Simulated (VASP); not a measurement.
# PbS2 (R-3m) in VASP: notebook

The runs below take PbS2 through single point, relaxation of cell and atoms, with PBE+D3(BJ), r2SCAN, r2SCAN+rVV10.

All numbers are computed with VASP 6.6.1; they aren't measurements. Logs are shortened: lines on timing, memory, paths and dates and some standing lists are left out, and cuts for length are marked.

## 1. Starting point

It takes space group R-3m (No. 166, trigonal). The conventional cell has a = 3.858 Å, b = 3.858 Å, c = 16.571 Å, α = 90.00°, β = 90.00°, γ = 120.00°. Around Pb (site symmetry -3m) lie 6 S at 2.71 Å. S (site symmetry 3m) is surrounded by 3 Pb at 2.71 Å.

The cell was built by a generator and needn't be a form met in nature.

## 2. Single point, PBE+D3(BJ)

The input, INCAR:

```
PREC = Accurate
ENCUT = 520
EDIFF = 1E-6
ISMEAR = -1
SIGMA = 0.02
LREAL = False
LASPH = True
NELM = 100
ALGO = Normal
ISIF = 2
LWAVE = False
LCHARG = False
GGA = PE
IVDW = 12
NBANDS = 20
```

The input, KPOINTS:

```
regular mesh
0
Gamma
  8 8 8
```

The input, POSCAR:

```
PbS2
1.0
    1.9291247481      1.1137806927      5.5236522129
   -1.9291247481      1.1137806927      5.5236522129
    0.0000000000     -2.2275613853      5.5236522129
Pb S
1 2
Direct
    0.0000000000      0.0000000000      0.0000000000
    0.2401932547      0.2401932547      0.2401932547
    0.7598067453      0.7598067453      0.7598067453
```

Potentials or basis: VASP PAW PBE potentials, release 64 (Pb_d, S).

Launch:

```bash
cat potpaw_PBE.64/Pb_d/POTCAR potpaw_PBE.64/S/POTCAR > POTCAR
mpirun -np 1 vasp_std > vasp.out
```

OUTCAR:

```text
PREC = Accurate
   ENCUT = 520
   EDIFF = 1E-6
   ISMEAR = -1
   LREAL = False
   LASPH = True
   NELM = 100
   ISIF = 2
   GGA = PE
   IVDW = 12
 IVDW          = 12

 ion  position               nearest neighbor table
   1  0.000  0.000  0.000-   3 2.71   3 2.71   2 2.71   2 2.71   3 2.71   2 2.71
   2  0.240  0.240  0.240-   1 2.71   1 2.71   1 2.71
   3  0.760  0.760  0.760-   1 2.71   1 2.71   1 2.71

  LATTYP: Found a trigonal (rhomboedric) cell.
 ALAT       =     5.9559015685
 COS(alpha) =     0.7901757897

  Lattice vectors:

 A1 = (   1.9291247481,   1.1137806927,   5.5236522129)
 A2 = (  -1.9291247481,   1.1137806927,   5.5236522129)
 A3 = (   0.0000000000,  -2.2275613853,   5.5236522129)

Analysis of symmetry for initial positions (statically):
=====================================================================
 Subroutine PRICEL returns:
 Original cell was already a primitive cell.

 Routine SETGRP: Setting up the symmetry group for a
 trigonal (rhombohedral) supercell.

 Subroutine GETGRP returns: Found 12 space group operations
 (whereof 12 operations were pure point group operations)
 out of a pool of 12 trial point group operations.

The static configuration has the point symmetry D_3d.

Analysis of symmetry for dynamics (positions and initial velocities):
=====================================================================
 Subroutine PRICEL returns:
 Original cell was already a primitive cell.

 Routine SETGRP: Setting up the symmetry group for a
 trigonal (rhombohedral) supercell.

 Subroutine GETGRP returns: Found 12 space group operations
 (whereof 12 operations were pure point group operations)
 out of a pool of 12 trial point group operations.

The dynamic configuration has the point symmetry D_3d.

 Subroutine INISYM returns: Found 12 space group operations
 (whereof 12 operations are pure point group operations),
 and found     1 'primitive' translations

----------------------------------------------------------------------------------------

                                     Primitive cell

  volume of cell :      71.2094

  direct lattice vectors                    reciprocal lattice vectors
     1.929124748  1.113780693  5.523652213     0.259184897  0.149640470  0.060346546
    -1.929124748  1.113780693  5.523652213    -0.259184897  0.149640470  0.060346546
     0.000000000 -2.227561385  5.523652213     0.000000000 -0.299280941  0.060346546

  length of vectors
[... 83 lines left out ...]
   NELM   =    100;   NELMIN=  2; NELMDL= -5     # of ELM steps
   EDIFF  = 0.1E-05   stopping-criterion for ELM
   LREAL  =      F    real-space projection
   EDIFFG = 0.1E-04   stopping-criterion for IOM
   NSW    =      0    number of steps for IOM
   IBRION =     -1    ionic relax: 0-MD 1-quasi-New 2-CG
   NFREE  =      0    steps in history (QN), initial steepest desc. (CG)
   ISIF   =      2    stress and relaxation
   ISYM   =      2    0-nonsym 1-usesym 2-fastsym
   POTIM  = 0.5000    time-step for ionic-motion
   TEBEG  =    0.0;   TEEND  =   0.0 temperature during run
   PSTRESS=    0.0 pullay stress
   NELECT =      26.0000    total number of electrons
   NUPDOWN=      -1.0000    fix difference up-down
   EMIN   =  10.00;   EMAX   =-10.00  energy-range for DOS
   EFERMI =   0.00;   METHOD = LEGACY
   ISMEAR =    -1;   SIGMA  =   0.02  broadening in eV -4-tet -1-fermi 0-gaus
   EFERMI_NEDOS =   21; number of points for ismear=-14 and -15
   IALGO  =     38    algorithm
   IMIX   =      4    mixing-type and parameters
     AMIX     =   0.40;   BMIX     =  1.00
     AMIX_MAG =   1.60;   BMIX_MAG =  1.00
  volume/ion in A,a.u.               =      23.74       160.18
  Fermi-wavevector in a.u.,A,eV,Ry     =   1.170092  2.211154 18.627951  1.369116
  Thomas-Fermi vector in A             =   2.306556
   LORBIT       =      0    0 simple, 1 ext, 2 COOP (PROOUT), +10 PAW based schemes
   GGA     = PE    functional components
   LHFCALC =     F    Hartree Fock is set to
   AEXX    =    0.0000 exact exchange contribution
   IVDW    =    12    specifies the selected vdW correction
   LEPSILON=     F    determine dielectric tensor
   LRPA    =     F    only Hartree local field effects (RPA)
 non-spin polarized calculation
  energy-cutoff  :      520.00
  volume of cell :       71.21
 maximum number of plane-waves:      1940
 NGX is ok and might be reduce to    48
   NGX = 23   NGY = 23   NGZ = 23

 number of electron      26.0000000 magnetization

 Free energy of the ion-electron system (eV)
  ---------------------------------------------------
  ext. energy  EPLUGINS =         0.00000000
  ---------------------------------------------------
  free energy    TOTEN  =       -11.57854068 eV

  energy without entropy =      -11.57696049  energy(sigma->0) =      -11.57775059

 E-fermi :   4.7743     XC(G=0):  -9.6826

 val. band max:        4.7432035413   @ k =   0.1250   0.1250  -0.0000
 cond. band min:       4.7771848949   @ k =  -0.1250   0.2500   0.1250
 fundamental gap:      0.0339813537
 Fermi energy:         4.7742913703

 k-point     1 :       0.0000    0.0000    0.0000
  band No.  band energies     occupation
      1     -11.7310      2.00000
      2     -11.7310      2.00000
      3     -11.6821      2.00000
      4     -11.6245      2.00000
      5     -11.6245      2.00000
      6      -9.0042      2.00000
[... 541 lines left out ...]
     19      13.1497      0.00000
     20      14.4101      0.00000

 [... further k-points ...]

------------------------ aborting loop because EDIFF is reached ----------------------------------------

 Edisp (eV)   -1.00861

 E8    (eV) :    -0.4262

  FORCE on cell =-STRESS in cart. coord.  units (eV):
  Direction    XX          YY          ZZ          XY          YZ          ZX
  --------------------------------------------------------------------------------------
  -------------------------------------------------------------------------------------
  Total      -0.04811    -0.04811    -0.03585     0.00000    -0.00000     0.00000
  in kB      -1.08254    -1.08254    -0.80658     0.00000    -0.00000     0.00000
  external pressure =       -0.99 kB  Pullay stress =        0.00 kB

 VOLUME and BASIS-vectors are now :
 -----------------------------------------------------------------------------
  energy-cutoff  :      520.00
  volume of cell :       71.21
      direct lattice vectors                 reciprocal lattice vectors
     1.929124748  1.113780693  5.523652213     0.259184897  0.149640470  0.060346546
    -1.929124748  1.113780693  5.523652213    -0.259184897  0.149640470  0.060346546
     0.000000000 -2.227561385  5.523652213     0.000000000 -0.299280941  0.060346546

 POSITION                                       TOTAL-FORCE (eV/Angst)
 -----------------------------------------------------------------------------------
      0.00000      0.00000      0.00000         0.000000      0.000000      0.000000
      0.00000      0.00000      3.98023         0.000000      0.000000      0.004489
      0.00000      0.00000     12.59072         0.000000     -0.000000     -0.004489
 -----------------------------------------------------------------------------------
    total drift:                               -0.000000     -0.000000      0.000000

  FREE ENERGIE OF THE ION-ELECTRON SYSTEM (eV)
  ---------------------------------------------------
  free  energy   TOTEN  =       -12.5871478885 eV

  energy  without entropy=      -12.5855677052  energy(sigma->0) =      -12.58635780
```

stdout:

```text
POSCAR found type information on POSCAR PbS
 POSCAR found :  2 types and       3 ions
 scaLAPACK will be used
 LDA part: xc-table for (Slater+PW92), standard interpolation
 POSCAR, INCAR and KPOINTS ok, starting setup
 FFT: planning ... GRIDC
 FFT: planning ... GRID_SOFT
 FFT: planning ... GRID
 WAVECAR not read
 entering main loop
```

It took 96 s on 1 thread of Intel Xeon 6975P-C (Granite Rapids), shared host; peak memory 0.35 GiB.

Results:

| Property | Result |
| --- | --- |
| Free energy | -12.5871 eV |
| Pressure | -0.1 GPa |
| Largest force | 0.004 eV/Å |
| Band gap on the k mesh | none (metal or under the smearing width) |
| Dispersion energy per atom | -0.336 eV |

Forces in eV/Å, atoms in the order of the input:
```
Pb   0.000  0.000  0.000
S    0.000  0.000  0.004
S    0.000  0.000 -0.004
```

Caveat: pairwise dispersion overbinds metals, which lowers pressure and volume.

## 3. Relaxation of cell and atoms, PBE+D3(BJ)

This run uses another cell than the first one, of 24.70 Å³/atom, 1.040 times its volume.

The input, INCAR:

```
ALGO     = Fast           # electronic algorithm
EDIFF    = 1E-6           # SCF threshold, eV
EDIFFG   = -0.005         # ionic threshold
ENCUT    = 600            # plane-wave cutoff, eV
GGA      = PE             # functional
IBRION   = 2              # ionic algorithm
ISIF     = 3              # what is computed and relaxed
ISMEAR   = -1             # smearing method
IVDW     = 12             # dispersion correction
LASPH    = True           # aspherical terms in the spheres
LCHARG   = False          # write CHGCAR
LREAL    = False          # projectors in reciprocal space
LWAVE    = False          # write WAVECAR
NELM     = 100            # most SCF steps
NSW      = 80             # ionic steps
PREC     = Accurate       # precision mode
SIGMA    = 0.02           # smearing width, eV
```

The input, KPOINTS:

```
k-points
0
Gamma
  8 8 8
```

The input, POSCAR:

```
PbS2
1.0
    1.8897537500      1.0910498363      5.9890152500
   -1.8897537500      1.0910498363      5.9890152500
    0.0000000000     -2.1820996725      5.9890152500
Pb S
1 2
Direct
    0.0000000000      0.0000000000      0.0000000000
    0.2478569759      0.2478569759      0.2478569759
    0.7521430241      0.7521430241      0.7521430241
```

Potentials or basis: VASP PAW PBE potentials, release 64 (Pb_d, S).

Launch:

```bash
cat potpaw_PBE.64/Pb_d/POTCAR potpaw_PBE.64/S/POTCAR > POTCAR
mpirun -np 1 vasp_std > vasp.out
```

It took 33 min on 1 thread of Intel Xeon 6975P-C (Granite Rapids), shared host; peak memory 0.49 GiB.

It converged, with:

| Property | Result |
| --- | --- |
| Free energy | -12.5875 eV |
| Relaxed volume | 23.75 Å³/atom |
| Relaxed cell | a = 5.968 Å, b = 5.968 Å, c = 5.968 Å, α = 37.68°, β = 37.68°, γ = 37.68° |
| Space group after relaxing (to 0.05 Å) | R-3m (No. 166) |
| Energy gained by relaxing | 9.6 meV/atom |
| Ionic steps | 19 |
| Pressure after relaxing | 0.0 GPa |
| Largest force after relaxing | 0.005 eV/Å |
| Band gap on the k mesh | none (metal or under the smearing width) |
| Dispersion energy per atom | -0.336 eV |

Forces on the atoms (eV/Å):
```
Pb   0.000  0.000  0.000
S    0.000  0.000 -0.005
S    0.000  0.000  0.005
```

Step by step:
```
step  energy change (eV)  largest force (eV/Å)  pressure (GPa)  volume (Å³)
   1              0.0000                0.2152            1.40        74.09
   2             -0.0074                0.0648           -0.89        76.43
   3             -0.0093                0.0199           -0.20        75.68
   4             -0.0115                0.0510           -0.19        75.56
   5             -0.0145                0.1427           -0.12        75.18
   6             -0.0167                0.1247           -0.14        74.87
   7             -0.0220                0.0787           -0.18        73.94
   8             -0.0275                0.0484           -0.03        72.08
   9             -0.0001                0.0554            1.35        68.30
  10             -0.0272                0.0818            0.18        71.75
  11             -0.0266                0.0660            0.51        70.48
  12             -0.0275                0.0859            0.30        71.31
  13             -0.0215                0.1744           -1.35        72.43
  14             -0.0286                0.0184           -0.19        71.61
  15             -0.0287                0.0217            0.04        71.07
  16             -0.0289                0.0018           -0.05        71.33
  17             -0.0289                0.0034           -0.05        71.32
  18             -0.0288                0.0230            0.13        71.12
  19             -0.0289                0.0046            0.01        71.26
```

Final structure:
```cif
data_structure
_symmetry_space_group_name_H-M 'P 1'
_symmetry_Int_Tables_number 1
_cell_length_a 5.9680
_cell_length_b 5.9680
_cell_length_c 5.9680
_cell_angle_alpha 37.684
_cell_angle_beta 37.684
_cell_angle_gamma 37.684
_cell_volume 71.26
loop_
_atom_site_label
_atom_site_type_symbol
_atom_site_fract_x
_atom_site_fract_y
_atom_site_fract_z
_atom_site_occupancy
Pb1 Pb 0.00000 0.00000 0.00000 1
S1 S 0.24045 0.24045 0.24045 1
S2 S 0.75955 0.75955 0.75955 1
```

Levels at points of the mesh, in eV from the Fermi level:
| k point | band 11 | band 12 | band 13 | band 14 | band 15 | band 16 |
| --- | --- | --- | --- | --- | --- | --- |
| (0.00, 0.00, 0.00) | -0.84 | -0.84 | -0.16 | -0.11 | 3.05 | 4.65 |
| (0.50, 0.00, 0.00) | -2.27 | -1.87 | -1.21 | 0.93 | 4.11 | 6.21 |
| (0.50, 0.50, 0.00) | -1.75 | -0.63 | -0.32 | 0.07 | 3.61 | 5.21 |
| (0.50, 0.50, 0.50) | -1.35 | -0.41 | -0.41 | 1.92 | 3.34 | 5.02 |

Caveat: pairwise dispersion overbinds metals, which lowers pressure and volume. The run has no spin-orbit coupling, so splittings on Pb are missing.

[end of part 1 of 2]
